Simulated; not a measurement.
Method: DFT PBE, scalar-relativistic, plane waves, PAW. All cells share a 420 eV cutoff and Γ-centred k meshes spaced at most about 0.3 Å⁻¹ (about 0.25 or finer for metals, 2π included). No spin polarisation.

All energies are static (0 K, no zero-point motion).

Two forms of Si2Ge2P were relaxed alike.

A.

```
Si Ge P
1.0
     2.99360   -4.17150    0.00000
     2.99360    4.17150    0.00000
    -0.20780    0.00000    3.82180
Si Ge P
2 2 1
Direct
  0.37864 0.37864 0.72960
  0.62136 0.62136 0.27040
  0.21874 0.78126 0.00000
  0.78126 0.21874 0.00000
  0.00000 0.00000 0.50000
```

B.

```
Si Ge P
1.0
     5.34950   -1.90045    0.00000
     5.34950    1.90045    0.00000
    -2.22769    0.00000    4.85932
Si Ge P
2 2 1
Cartesian
  7.0454 0.0000 1.7420
  1.4259 0.0000 3.1173
  -0.9297 0.0000 3.6920
  9.4010 0.0000 1.1674
  5.3495 0.0000 0.0000
```

**Question.** Which would you expect to be lower, and how large is the difference?

**Answer.** B is lower, by 104 meV/atom. A has space group C2/m (No. 12), 19.1 Å³/atom and no gap on its mesh; B has space group C2/m (No. 12), 19.8 Å³/atom and no gap. A holds Si–Si chains (shortest 2.34 Å); B holds Si–Si chains (shortest 2.36 Å) and Ge–Ge pairs (shortest 2.55 Å). The lower one is the more open, so pressure narrows the difference. Even the lower one lies +0.27 eV/atom against the reference forms of the elements (uncorrected), so neither is stable at this level. In A, around Si lie 2 Si at 2.34–2.46 Å, 1 P at 2.39 Å, 2 Ge at 2.65 Å and 2 Ge at 3.13 Å; Ge has 2 P at 2.64 Å, 2 Si at 2.65 Å, 2 Ge at 3.04 Å and 2 Si at 3.13 Å; P has 2 Si at 2.39 Å and 4 Ge at 2.64 Å. In B, around Si lie 2 Si at 2.36 Å, 1 Ge at 2.42 Å and 1 P at 2.43 Å; Ge is surrounded by 1 Si at 2.42 Å, 1 Ge at 2.55 Å and 2 P at 2.58 Å; P has 2 Si at 2.43 Å and 4 Ge at 2.58 Å. Origin: A, invented; B, invented, then shaken at random and relaxed again. Shaken at random and relaxed again, A falls into B, 104 meV/atom lower, so it is a saddle point or a shallow minimum. The lowest form computed isn't among them: it has space group R-3m (No. 166), 17.3 Å³/atom and lies 45 meV/atom below the best shown.

Cells without such a test can be saddle points. Some types were kept out of the candidates beforehand, so the set may lack a known form.
